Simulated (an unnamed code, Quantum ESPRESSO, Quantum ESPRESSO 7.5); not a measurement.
**graphene, 1 layer in a field-effect set-up**

How rigid are the bands of graphene, 1 layer under field-effect doping?

Calculated with Quantum ESPRESSO 7.5; plane-wave DFT, PBE, PseudoDojo norm-conserving pseudopotentials (geometry by the unnamed code with PAW datasets; geometry under PBE).

### Step 1. Set-up

The cell holds 2 atoms: 2 C. Cell: a = 2.467 Å, b = 2.467 Å, c = 22.000 Å, α = 90.0°, β = 90.0°, γ = 120.0°. It derives from C. Vacuum lies along c.

### Step 2. Geometry from the unnamed code

The geometry comes first, from a plane-wave PAW code, so that the later runs on this slab share one structure.

input.yaml

```yaml
crystal:
  lattice:
    - [2.467, 0.0, 0.0]
    - [-1.2335, 2.1364846711, 0.0]
    - [0.0, 0.0, 22.0]
  atoms:
    - { symbol: C, position: [0.6666666667, 0.3333333333, 0.5] }
    - { symbol: C, position: [0.3333333333, 0.6666666667, 0.5] }
kpoints:
  mp_grid: { grid: [12, 12, 1] }
hamiltonian:
  xc: pbe
scf:
  occupations: { method: fermi_dirac, width: 0.05 }
  convergence: { dr2_threshold: 1.0e-08 }
efield:
  axis: 3
  dipole_correction: true
  ramp_position: 0.97
  ramp_width: 0.04
relax:
  f_tol: 0.01
  cell: { fix: [c, alpha, beta] }
output:
  write_potential: true
  write_density: true
  volumetric_format: npy
```

Launch:

```bash
$ dft run input.yaml --threads 4 --pin off --max-ram 8192MiB --backend cpu --events-out ev --progress --plain --runs-dir out
```

Numbers of over 12 decimals in the logs are rounded to 6 here.

The program printed:

```text
Warning: relax.cell: scf.convergence.dr2_threshold = 1e-8 eV is looser than the 2e-10 eV advised for a relaxation that steers and ends on the stress (1e-10 eV for each atom of the cell: 2). What an SCF threshold leaves in a stress goes as its square root, and in the free energy as the threshold itself, and one threshold admits the most on a small cell: [figures from the program's tests cut] Set scf.convergence.dr2_threshold to 2e-10 eV or tighter. The threshold is an SCF's pass mark: one that does not reach it within its budget of iterations ends unconverged, or closes short of it on a stop that the run arms, and scf.convergence.dr2_threshold's page says what that costs each kind of run
Engine: dft, aarch64-unknown-linux-gnu
Pseudopotentials: kind: paw
Pseudopotential: C, paw, valence charge 4, recommended cutoff 420 eV (normal), C.paw
Functional definition: PBE
  parameter kappa = 0.804
  parameter beta = 0.066725
  exchange = pbe_x(kappa = kappa, mu = beta*pi^2/3)
  correlation = pbe_c(beta = beta)
Crystal: 2 atoms, lattice volume = 115.956 Å³
Basis set: ecut = 420 eV, 2179 PW (Γ), exchange–correlation on 36×36×300 points (8 copies of the dense FFT grid, shifted against one another)
Bands: 8, of which v1, the nominal top of the filled ones, is band 4 counted from 1 (3 counted from 0)
Symmetry: 12 space group operations
k-points: 19 of 144
Non-local potential: C, projectors of the file, l = 0: 2, l = 1: 2, l = 2: 1
PAW form: soft (Blöchl's): semilocal exchange-correlation on the pseudo side does not see the compensation charge
PAW one-centre angular grid: C, 110 points (default); XC on 64 Gauss nodes
Initial density: superposition of atomic densities (neutral atoms: chi_scale 0, normalization atom), corrected by the library's trained network
Initial wavefunctions: pseudopotential atomic-orbital guess
Functional: x = pbe(κ = 0.804, μ = 0.219515), c = pbe(β = 0.066725)
SCF iter   1: F=—  HF=-501.879931 eV  |F-HF|=—  |Δ(HF+E_count)|=         —  Δρ=1.64e-3  dr2=2.76e-3  ethr=1.77e-3  p=-0.000 e·Å  D=-4.78e-7 V/Å  ΔV_dip=0.00 eV  dr2_dipole=4.87e-12  V_vac-E_F(+/−)=4.35/4.35 eV  ⟨swp⟩=5.8  Hψ=1193  notcnv=0
efield: sawtooth ramp at fractional position 0.9700 (set: `efield.ramp_position`, or a place that a band, a saddle search or an elastic batch's reference lends), width 0.0400; the density the first Hamiltonian is built on has a dipole p = -0.000 e·Å; the dipole correction subtracts the counter field D = -4.78e-7 V/Å, which shifts the + side's vacuum level by +0.00 eV against the − side's; the planar-averaged density in the ramp window peaks in size at 4.2e-6 e/Å³
preconditioner: auto → LDOS  [metal: Δε(μ)=0.000 eV  Ē_g=16.212 eV  σ=0.050 eV  W_gap=0.00  n_scr=12 (ndim 8)  ℏωp=9.8 eV  f_vac=0.800  D(μ)=0.28/eV (n_scr^D=4)  β→1.0]
SCF iter   2: F=—  HF=-501.879956 eV  |F-HF|=—  |Δ(HF+E_count)|=   2.51e-5  Δρ=3.37e-4  dr2=1.07e-4  ethr=3.45e-5  p=0.000 e·Å  D=1.36e-5 V/Å  ΔV_dip=-0.00 eV  dr2_dipole=1.92e-10  V_vac-E_F(+/−)=4.23/4.23 eV  ⟨swp⟩=3.3  Hψ=519  notcnv=0
SCF iter   3: F=—  HF=-501.879976 eV  |F-HF|=—  |Δ(HF+E_count)|=   1.95e-5  Δρ=4.70e-5  dr2=1.91e-6  ethr=1.33e-6  p=0.000 e·Å  D=2.31e-6 V/Å  ΔV_dip=-0.00 eV  dr2_dipole=3.24e-12  V_vac-E_F(+/−)=4.25/4.25 eV  ⟨swp⟩=2.1  Hψ=301  notcnv=0
SCF iter   4: F=—  HF=-501.880008 eV  |F-HF|=—  |Δ(HF+E_count)|=   3.21e-5  Δρ=4.04e-6  dr2=7.70e-9  ethr=2.39e-8  p=0.000 e·Å  D=6.13e-7 V/Å  ΔV_dip=-0.00 eV  dr2_dipole=1.11e-13  V_vac-E_F(+/−)=4.25/4.25 eV  ⟨swp⟩=2.4  Hψ=288  notcnv=0
iter 5 did not close the SCF: its close was put off for the readings that it lacked (scf_convergence_deferred on its scf_iter line)
SCF iter   5: F=-501.880008 eV  HF=-501.880008 eV  |F-HF|=5.83e-9  |Δ(HF+E_count)|=   1.27e-7  Δρ=6.18e-7  dr2=1.77e-10  ethr=9.62e-11  p=0.000 e·Å  D=4.19e-7 V/Å  ΔV_dip=-0.00 eV  dr2_dipole=3.23e-14  V_vac-E_F(+/−)=4.25/4.25 eV  ⟨swp⟩=2.5  Hψ=237  notcnv=0
SCF iter   6: F=-501.880008 eV  HF=-501.880008 eV  |F-HF|=6.93e-11  |Δ(HF+E_count)|=   5.80e-9  Δρ=3.66e-8  dr2=1.10e-12  ethr=2.21e-12  p=0.000 e·Å  D=5.99e-7 V/Å  ΔV_dip=-0.00 eV  dr2_dipole=5.06e-14  V_vac-E_F(+/−)=4.25/4.25 eV  ⟨swp⟩=5.0  Hψ=749  notcnv=0
SCF 1 converged in 6 iterations: F = -501.880008 eV  dr2 = 1.10e-12
  greatest PAW one-centre occupation: 0.672 electrons in one spin orbital (limit 2), on the C atom at site 1 (counted from 0), in its partial waves of l = 0
relax step   1: F+E_penalty+E_count = -501.88000781 eV  Δ(F+E_penalty+E_count) = +0.000e0 eV  max|allowed force component| = 5.551e-16 eV/Å  Δτ_max = 0.0000 Å  P = -0.020 GPa  Ω = 115.956 Å³  fix = [c, alpha, beta]  reactions: c -0.003 GPa  (6 SCF iters, accepted)
Initial density: handed on by an earlier stage of this run
Initial wavefunctions: pseudopotential atomic-orbital guess (no wavefunctions were taken with the density)
iter 1 solved again at ethr=2.49e-7 eV; its pass at ethr=3.10e-3 eV (dr2=1.99e-5 eV) is discarded
SCF iter   1: F=—  HF=-501.879978 eV  |F-HF|=—  |Δ(HF+E_count)|=         —  Δρ=5.38e-7  dr2=1.18e-10  ethr=2.49e-7  p=0.000 e·Å  D=5.99e-7 V/Å  ΔV_dip=-0.00 eV  dr2_dipole=4.99e-15  V_vac-E_F(+/−)=4.25/4.25 eV  ⟨swp⟩=3.3  Hψ=1708  notcnv=0
efield: sawtooth ramp at fractional position 0.9700 (set: `efield.ramp_position`, or a place that a band, a saddle search or an elastic batch's reference lends), width 0.0400; the density the first Hamiltonian is built on has a dipole p = 0.000 e·Å; the dipole correction subtracts the counter field D = 5.99e-7 V/Å, which shifts the + side's vacuum level by -0.00 eV against the − side's; the planar-averaged density in the ramp window peaks in size at 4.3e-8 e/Å³
eigensolver tolerance schedule: the retry pair's looser diagonalisation over-reported the residual by 168439.95 of it (diagonalisation noise at an unbounded share of the residual, at the tolerance the schedule requests for it); recorded, not acted on — ethr = c·dr2/N_el stays at c = 1.0e-1
preconditioner: auto → LDOS  [metal: Δε(μ)=0.000 eV  Ē_g=16.157 eV  σ=0.050 eV  W_gap=0.00  n_scr=12 (ndim 8)  ℏωp=9.8 eV  f_vac=0.809  D(μ)=0.28/eV (n_scr^D=4)  β→1.0]
SCF iter   2: F=—  HF=-501.880008 eV  |F-HF|=—  |Δ(HF+E_count)|=   3.01e-5  Δρ=5.30e-7  dr2=1.14e-10  ethr=1.48e-12  p=0.000 e·Å  D=5.71e-7 V/Å  ΔV_dip=-0.00 eV  dr2_dipole=5.71e-16  V_vac-E_F(+/−)=4.25/4.25 eV  ⟨swp⟩=12.9  Hψ=1204  notcnv=0
SCF iter   3: F=-501.880008 eV  HF=-501.880008 eV  |F-HF|=1.03e-11  |Δ(HF+E_count)|=  1.16e-10  Δρ=2.55e-7  dr2=2.63e-11  ethr=1.43e-12  p=0.000 e·Å  D=5.55e-7 V/Å  ΔV_dip=-0.00 eV  dr2_dipole=3.67e-15  V_vac-E_F(+/−)=4.25/4.25 eV  ⟨swp⟩=5.0  Hψ=677  notcnv=0
SCF 2 converged in 3 iterations: F = -501.880008 eV  dr2 = 2.63e-11
relax step   2: F+E_penalty+E_count = -501.88000781 eV  Δ(F+E_penalty+E_count) = +1.592e-12 eV  max|allowed force component| = 4.811e-16 eV/Å  Δτ_max = 0.0000 Å  P = -0.020 GPa  Ω = 115.956 Å³  fix = [c, alpha, beta]  reactions: c -0.003 GPa  stress off target by 2.88e-2 GPa on what of the cell is left free  SCF on the basis re-selected at this cell (its energy is not comparable with the rows above)  (3 SCF iters)
basis re-selected at this cell: Δ(F+E_penalty+E_count) = +1.592e-12 eV, ΔP = +0.000 GPa vs the last step (what re-selecting the basis moved, of the pressure what is left beyond the Pulay correction that the steps carried, after the strain that the cell walked since its last selection, with what the two solves' SCF thresholds leave and, on support functions, any second-order correction that the steps lacked; it is no  [...]
SCF converged after 3 iterations
Free energy (F): -501.880008 eV
Harris-Foulkes:  -501.880008 eV  (|F-HF|=1.03e-11)
Internal energy: -501.878082 eV  (E = F + TS)
E sigma→0 (E₀):  -501.879045 eV
Entropy (-TS):   -0.001925 eV (-0.963 meV/atom)
Fermi energy:    -2.532575 eV
Dipole field:    D = 0.000000 V/Å  (p = 0.000000 e·Å, saw-weighted, corrected)
Work function:   Φ+ = 4.2481 eV   Φ− = 4.2481 eV
Levels:          The Fermi level and band energies are counted from a zero that moves with the ramp; work functions are not
--- Per-component energies (eV) ---
  E_band       = -93.418439
  E_kinetic    = 181.572144
  E_local      = -3642.808076  (includes V_loc(G=0)·N_el)
  E_nonlocal   = 54.560096
  E_hartree    = 1722.783452
  E_xc         = -95.903773
  E_vxc        = -118.719140  (∫ρ·V_xc dr)
  E_paw        = -198.674161  (= ΣΔE_a)
  E_vpaw       = -13.590302  (= ΣTr[D̂ρ^β])
  E_aug_tail   = 0.000015  (compensation charges beyond the density's cutoff)
  E_efield     = 0.000000  (sawtooth field / dipole correction)
  E_vefield    = -0.000001  (∫n·V_field dr)
  E_ewald      = 1476.592221
  E_smearing   = -0.001925  (= −TS)
  E_closure    = -0.000000  (closes the sum)
  Σ components = -501.880008   (vs F -501.880008, Δ=0.00e0)
--- Forces (eV/Å), atoms counted from 1 ---
  atom   1  C     -0.00000000     0.00000000    -0.00000000
  atom   2  C      0.00000000    -0.00000000    -0.00000000
  max |Σ_I F_I| component: 5.11e-9 eV/Å
--- Stress (GPa, compression-positive) ---
       -0.028842      -0.000000       0.000000
       -0.000000      -0.028842      -0.000000
       -0.000000      -0.000000      -0.003292
  P = ⅓ Tr σ = -0.0203 GPa (-0.203 kbar)
--- Band table (eV; the first three rows and the last of 19) ---
  k-point 0: bands = ["-22.0456", "-10.1454", "-5.5813", "-5.5813", "0.7313", "1.5092", "1.8187", "2.5364"]
  k-point 1: bands = ["-21.8819", "-9.9496", "-6.2329", "-5.9198", "0.9538", "1.7348", "2.0470", "2.7630"]
  k-point 2: bands = ["-21.3925", "-9.3673", "-7.8710", "-6.7126", "1.6212", "2.4102", "2.7321", "3.4419"]
  k-point 18: bands = ["-15.1349", "-15.1349", "-13.0929", "-2.5326", "-2.5326", "8.0799", "10.3307", "10.3307"]
--- Relaxed structure (1 steps of the walk, 1 accepted, 1 SCFs on fresh bases) ---
  F+E_penalty+E_count = -501.88000781 eV   max|allowed force component| = 4.811e-16 eV/Å   (the final SCF, on the basis selected at the relaxed cell)
  cell:  # Å, volume = 115.9556 Å³
    - [2.467000, 0.0, 0.0]
    - [-1.233500, 2.136485, 0.0]
    - [0.0, 0.0, 22.0]
  atoms:
    - { symbol: C, position: [0.666667, 0.333333, 0.5] }
    - { symbol: C, position: [0.333333, 0.666667, 0.5] }
```

Run time: 1.2 s. Hardware: 4 threads of Arm Neoverse V2, shared host; peak memory 0.35 GiB; 4.1 s of CPU time.

Little changed from the start: no atom moved by 0.005 Å and no cell edge by 0.1 %.

This step gave:

* free energy: -501.8800 eV
* energy at zero smearing: -501.8790 eV
* smearing term TS: 0.001925 eV
* Fermi energy: -2.533 eV
* symmetry operations: 12
* work function of the upper face: 4.248 eV
* work function of the lower face: 4.248 eV
* dipole along the normal: 2.87e-7 e·Å

(Continued in part 2 of 7.)

[Logs are printed without paths, hosts, clocks, repeated set-up lines and the standing remarks that a program may print on its own settings, such as how far it seeks lower states.]

[Hosts, paths, dates, database ids (printed as entryN), source tags and the programs' standing remarks are cut or masked in the printed files.]

[Maps of the electrostatic potential energy from the unnamed code leave out the sawtooth potential of an applied field or a dipole correction, so their vacuum need not be flat; planar profiles and work functions include it.]
